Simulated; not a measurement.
The calculation used DFT PBE, scalar-relativistic, plane waves, PAW. Settings: cutoff 420 eV, Γ-centred meshes spaced at most about 0.3 Å⁻¹, and about 0.25 Å⁻¹ or finer for metals (2π included), Gaussian smearing. No spin polarisation in the final relaxations.

All energies are static (0 K, no zero-point motion).

Compare these two cells of KSn, each relaxed at this level.

A.

```
K Sn
1.0
     6.11519    0.00000    0.00000
    -3.05759    5.29591    0.00000
     0.00000    0.00000    5.76118
K Sn
2 2
Cartesian
  0.0000 3.5306 1.4403
  3.0576 1.7653 4.3209
  0.0000 0.0000 0.0000
  0.0000 0.0000 2.8806
```

B.

```
K Sn
1.0
     4.15037    0.00000    0.00000
     0.00000    4.15037    0.00000
     0.00000    0.00000    4.15037
K Sn
1 1
Direct
  0.50000 0.50000 0.50000
  0.00000 0.00000 0.00000
```

Problem. Which would you expect to be lower, and how large is the difference?

Solution. A is lower, by 171 meV/atom. A has space group P6_3/mmc (No. 194), 46.6 Å³/atom and no gap on its mesh; B has the caesium chloride type, space group Pm-3m (No. 221), 35.7 Å³/atom and no gap. Counting all near atoms (those within 1.25 times the shortest distance at each site; a plus sign parts nearer from farther groups), A has K 6+6, Sn 2 and B has K 8+6, Sn 8+6. The lower one is the more open, so pressure narrows the difference. In A, around K lie 6 Sn at 3.81 Å and 6 K at 4.56 Å; Sn has 2 Sn at 2.88 Å and 6 K at 3.81 Å. In B, K is surrounded by 8 Sn at 3.59 Å and 6 K at 4.15 Å; Sn has 8 K at 3.59 Å and 6 Sn at 4.15 Å. Both come from invented guesses. The part of the Crystallography Open Database at hand lists KSn in space group No. 142, which no cell shown has.

Cells relaxed within their symmetry can be saddle points.

Of two of the runs behind this (PBE cell relaxation; inputs of 2 to 4 atoms), the shorter needed 18 s of wall time and the longer 1.9 min, on one thread of Arm Neoverse V1. Launch command: `dft run input.yaml --threads 1 --pin off --max-ram 2560MiB --backend cpu --events-out ev --progress --plain --runs-dir out`. The hosts were shared with other jobs. The program was a development build.
